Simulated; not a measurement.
Computed with DFT PBE, scalar-relativistic, plane waves, PAW. Settings: cutoff 420 eV, Γ-centred meshes spaced at most about 0.3 Å⁻¹, and about 0.25 Å⁻¹ or finer for metals (2π included), Gaussian smearing. No spin polarisation.

All energies are static (0 K, no zero-point motion).

Question: Order these relaxed structures of Al₂BP₃ by energy, lowest first, with the energy over the lowest of them.
1.

```cif
data_structure
_symmetry_space_group_name_H-M 'R-3m:H'
_symmetry_Int_Tables_number 166
_cell_length_a 5.9740
_cell_length_b 5.9740
_cell_length_c 8.7711
_cell_angle_alpha 90.000
_cell_angle_beta 90.000
_cell_angle_gamma 120.000
_cell_volume 271.09
loop_
_atom_site_label
_atom_site_type_symbol
_atom_site_symmetry_multiplicity
_atom_site_Wyckoff_symbol
_atom_site_fract_x
_atom_site_fract_y
_atom_site_fract_z
_atom_site_occupancy
Al1 Al 6 c 0.33333 0.66667 0.80677 1
B1 B 3 b 0.33333 0.66667 0.16667 1
P1 P 9 e 0.00000 0.50000 0.00000 1
```

2.

```cif
data_structure
_symmetry_space_group_name_H-M 'P6_3mc'
_symmetry_Int_Tables_number 186
_cell_length_a 3.6525
_cell_length_b 3.6525
_cell_length_c 18.4951
_cell_angle_alpha 90.000
_cell_angle_beta 90.000
_cell_angle_gamma 120.000
_cell_volume 213.68
loop_
_atom_site_label
_atom_site_type_symbol
_atom_site_symmetry_multiplicity
_atom_site_Wyckoff_symbol
_atom_site_fract_x
_atom_site_fract_y
_atom_site_fract_z
_atom_site_occupancy
Al1 Al 2 b 0.33333 0.66667 0.99518 1
Al2 Al 2 b 0.33333 0.66667 0.67327 1
B1 B 2 b 0.33333 0.66667 0.33657 1
P1 P 2 b 0.33333 0.66667 0.12285 1
P2 P 2 b 0.33333 0.66667 0.44435 1
P3 P 2 b 0.33333 0.66667 0.80278 1
```

Answer: 2 (0 meV/atom), 1 (796 meV/atom). Forms: cell 2 P6_3mc; cell 1 R-3m. Counting P atoms around Al and B (those within 1.25 times the shortest such distance or 1.15 times the sum of covalent radii; a plus sign parts nearer from farther groups; the shortest distance is added where it is long for a bond): cell 2 has Al 4, B 1+3; cell 1 has Al 3, B 6 from 2.3 Å. Both come from invented guesses. The lowest form computed isn't among them: it has Al and B ordered on zinc blende sites, space group I-4m2 (No. 119), 17.6 Å³/atom and lies 38 meV/atom below the best shown.

Cells relaxed within their symmetry can be saddle points. Some structure types and database cells were kept out of the candidates from the start, so a known form may be missing.
